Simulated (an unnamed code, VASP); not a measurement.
**Nb2Si in VASP and in the unnamed code**

```
CELL_PARAMETERS angstrom
3.54237 0.00000 0.00000
-1.77119 3.06778 0.00000
0.00000 0.00000 17.00000
ATOMIC_POSITIONS crystal
Nb 0.33333 0.66667 0.42117
Nb 0.66667 0.33333 0.57883
Si 0.00000 0.00000 0.50000
```

Change from the starting cell: species swapped into a sheet of the M2X type.

Alike in both runs: task single point; functional PBE; k mesh 6 × 6 × 1; occupations gaussian, width 0.1 eV; no spin polarisation.

|  | VASP | unnamed code |
| --- | --- | --- |
| version | VASP 6.6.1 | unnamed code |
| potentials or method | VASP PAW PBE potentials, release 64 (Nb_sv, Si) | scalar-relativistic, plane waves, PAW |
| plane-wave cutoff (eV) | 520 | 420 |
| valence electrons in the cell | 30 | 30 |

The unnamed code gave:

| Item | Value |
| --- | --- |
| gap on the k mesh at the Fermi level (eV) | none |
| rms of the force components (eV/Å) | 0.032 |

**Question.** What did VASP give for the same quantities?

**Answer.** gap on the k mesh at the Fermi level (eV): none; rms of the force components (eV/Å): 0.038.

Atom by atom the forces differ by 0.007 eV/Å (rms over components). A gap of «none» marks a metal or a gap that the smearing closes. The functional is the same, so the differences come from potentials, cutoffs and numerics. The unnamed code warned: «slab_cell_height_set».

Cost of the runs:

- unnamed code: 2.1 s of wall time on 1 thread of an Intel Xeon 6975P-C (Granite Rapids), started by `dft run input.yaml --threads 1 --pin off --max-ram 2048MiB --backend cpu --events-out ev --progress --plain --runs-dir out`.

Each run was timed once on a host shared with other jobs, which can slow it. A run may also have computed things that aren't shown. The unnamed code was a development build.
